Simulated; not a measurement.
The calculation used an electronic-structure code, DFT PBE, scalar-relativistic, plane waves, PAW. All cells share a 420 eV cutoff and Γ-centred k meshes spaced at most about 0.3 Å⁻¹ (2π included). Spin is collinear.

Temperature and zero-point effects are left out.

Two relaxed structures of ScAgC₆N₆:

1. (parallel moments up to 0.7 μB)

```
Sc Ag C N
1.0
     0.00000    5.58117    5.58117
     5.58117    0.00000    5.58117
     5.58117    5.58117    0.00000
Sc Ag C N
1 1 6 6
Direct
  0.50000 0.50000 0.50000
  0.00000 0.00000 0.00000
  0.80141 0.19859 0.19859
  0.19859 0.80141 0.19859
  0.19859 0.19859 0.80141
  0.19859 0.80141 0.80141
  0.80141 0.19859 0.80141
  0.80141 0.80141 0.19859
  0.69696 0.30304 0.30304
  0.30304 0.69696 0.30304
  0.30304 0.30304 0.69696
  0.30304 0.69696 0.69696
  0.69696 0.30304 0.69696
  0.69696 0.69696 0.30304
```

2. (parallel moments up to 0.9 μB)

```
Sc Ag C N
1.0
     0.00000    5.65986    5.65986
     5.65986    0.00000    5.65986
     5.65986    5.65986    0.00000
Sc Ag C N
1 1 6 6
Direct
  0.00000 0.00000 0.00000
  0.50000 0.50000 0.50000
  0.79453 0.20547 0.20547
  0.20547 0.79453 0.20547
  0.20547 0.20547 0.79453
  0.20547 0.79453 0.79453
  0.79453 0.20547 0.79453
  0.79453 0.79453 0.20547
  0.69156 0.30844 0.30844
  0.30844 0.69156 0.30844
  0.30844 0.30844 0.69156
  0.30844 0.69156 0.69156
  0.69156 0.30844 0.69156
  0.69156 0.69156 0.30844
```

Question: Which placement of the atoms is lower in energy, and by how much?

Answer: Cell 1 is lower, by 199 meV/atom. The two share one framework of sites and differ in which element sits where. Cell 1 has space group Fm-3m (No. 225), 24.8 Å³/atom and a gap of 0.67 eV on its mesh; cell 2 has space group Fm-3m (No. 225), 25.9 Å³/atom and a gap of 0.61 eV. The shortest distance is 1.17 Å (C–N) in cell 1 and 1.17 Å (C–N) in cell 2. The denser one is the lower, and pressure would at first widen the difference. Even the lower one lies +0.38 eV/atom against the reference forms of the elements (uncorrected), so neither is stable at this level. In cell 1, Sc has 6 N at 2.20 Å; Ag is surrounded by 6 C at 2.22 Å; C is surrounded by 1 N at 1.17 Å and 1 Ag at 2.22 Å; N is surrounded by 1 C at 1.17 Å and 1 Sc at 2.20 Å. In cell 2, Sc is surrounded by 6 C at 2.33 Å; around Ag lie 6 N at 2.17 Å; C has 1 N at 1.17 Å and 1 Sc at 2.33 Å; N is surrounded by 1 C at 1.17 Å and 1 Ag at 2.17 Å. Both come from invented guesses. Shaken at random and relaxed again, cell 1 falls into a cell with space group C2/m (No. 12), 45 meV/atom lower and the lowest form computed, so it is a saddle point or a shallow minimum.

Kohn–Sham gaps at this level usually fall short of measured ones. The magnetic state reached may not be the lowest. Cells without such a test can be saddle points.
